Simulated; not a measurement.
Method: DFT PBE, scalar-relativistic, plane waves, PAW. All cells share a 420 eV cutoff and Γ-centred k meshes spaced at most about 0.3 Å⁻¹ (about 0.25 or finer for metals, 2π included). No spin polarisation.

Temperature and zero-point effects are left out.

Task: Which of these relaxed structures of Ti₄Ge₃ is the lowest in energy?
A.

```xyz
14
Lattice="-3.8640 3.8640 3.8640 3.8640 -3.8640 3.8640 3.8640 3.8640 -3.8640" Properties=species:S:1:pos:R:3 pbc="T T T"
Ti    1.3695    5.2335   -1.3695
Ti    5.2335   -1.3695    1.3695
Ti   -1.3695    1.3695    5.2335
Ti    0.5625   -0.5625    3.3015
Ti    0.5625    0.5625    0.5625
Ti    3.3015    0.5625   -0.5625
Ti   -0.5625    3.3015    0.5625
Ti    2.4945    2.4945    2.4945
Ge    0.0000    1.9320    2.8980
Ge    1.9320    2.8980    0.0000
Ge    5.7960    0.9660    0.0000
Ge    0.9660    0.0000    5.7960
Ge    0.0000    5.7960    0.9660
Ge    2.8980    0.0000    1.9320
```

B.

```xyz
7
Lattice="-1.7072 1.7072 9.7242 1.7072 -1.7072 9.7242 1.7072 1.7072 -9.7242" Properties=species:S:1:pos:R:3 pbc="T T T"
Ti    0.0000    0.0000   13.8044
Ti    0.0000    0.0000    5.6440
Ti    0.0000    0.0000    8.3873
Ti    0.0000    0.0000   11.0611
Ge    0.0000    0.0000   16.5688
Ge    0.0000    0.0000    2.8795
Ge    0.0000    0.0000    0.0000
```

C.

```xyz
7
Lattice="-3.0913 3.0913 3.0913 3.0913 -3.0913 3.0913 3.0913 3.0913 -3.0913" Properties=species:S:1:pos:R:3 pbc="T T T"
Ti    1.8559    1.8559    1.8559
Ti    1.2354    1.2354   -1.2354
Ti    1.2354   -1.2354    1.2354
Ti   -1.2354    1.2354    1.2354
Ge    3.0913    0.0000    0.0000
Ge    0.0000    3.0913    0.0000
Ge    0.0000    0.0000    3.0913
```

Result: A. The next of these, B, lies 178 meV/atom higher. Forms: A I-43d; B I4/mmm; C I-43m. Counting Ge atoms around Ti (those within 1.25 times the shortest such distance or 1.15 times the sum of covalent radii; a plus sign parts nearer from farther groups; a slash parts the counts of unlike sites): A has Ti 6; B has Ti 5/8; C has Ti 3+3. All come from invented guesses.

Cells relaxed within their symmetry can be saddle points. Some structure types and database cells were kept out of the candidates from the start, so a known form may be missing.
